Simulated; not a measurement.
## Two states of FeCuSeO

```
Cu Se Fe O
1.0
     3.84448   -0.01514   -0.00327
    -0.01514    3.88271   -0.02907
    -0.00741   -0.06575    8.62749
Cu Se Fe O
2 2 2 2
Direct
  0.72395 0.22224 0.48335
  0.19873 0.73359 0.49639
  0.24170 0.26386 0.33938
  0.75637 0.78310 0.65266
  0.28188 0.75940 0.00419
  0.72160 0.25181 0.00507
  0.25462 0.22652 0.92154
  0.76477 0.76639 0.07766
```

Method: PBE, with U_eff = 3.66 eV on Cu d, U_eff = 2.99 eV on Fe d, U_eff = 2.03 eV on O p (all-electron-ortho-atomic projectors); PAW, plane waves to 420 eV, 5×5×2 (shifted by 0.5, 0.5, 0 steps) mesh, methfessel-paxton occupations (width 0.0186 eV), atoms fixed.

State A: Fe5 up, Fe6 up (collinear spin). State B: Fe5 up, Fe6 down (collinear spin).

Question: Which state is lower, and how do they differ?

Answer: State B is lower by 29.1 meV an atom at zero smearing.

```json
{"state": "A", "free energy (meV/atom)": "29.1", "largest moment in a small sphere (μB)": "3.39", "net moment (μB/cell)": "8.56", "gap on mesh (eV)": "metal", "pressure (GPa)": "7.5", "largest force (eV/Å)": "2.57"}
{"state": "B", "free energy (meV/atom)": "0.0", "largest moment in a small sphere (μB)": "3.26", "net moment (μB/cell)": "0.24", "gap on mesh (eV)": "metal", "pressure (GPa)": "7.1", "largest force (eV/Å)": "2.42"}
```

Origin: a cell with some sites substituted, so it need not be a known compound. Caveats: another magnetic order, which this cell may not hold, can open a gap; the k mesh is coarse if the cell is a metal; atoms or cell far from equilibrium.

Time and hardware: of two timed runs behind this (inputs of 8 atoms), the shorter needed 88 s of wall time and the longer 1.7 min, on one thread (processor not recorded). The program was a development build.
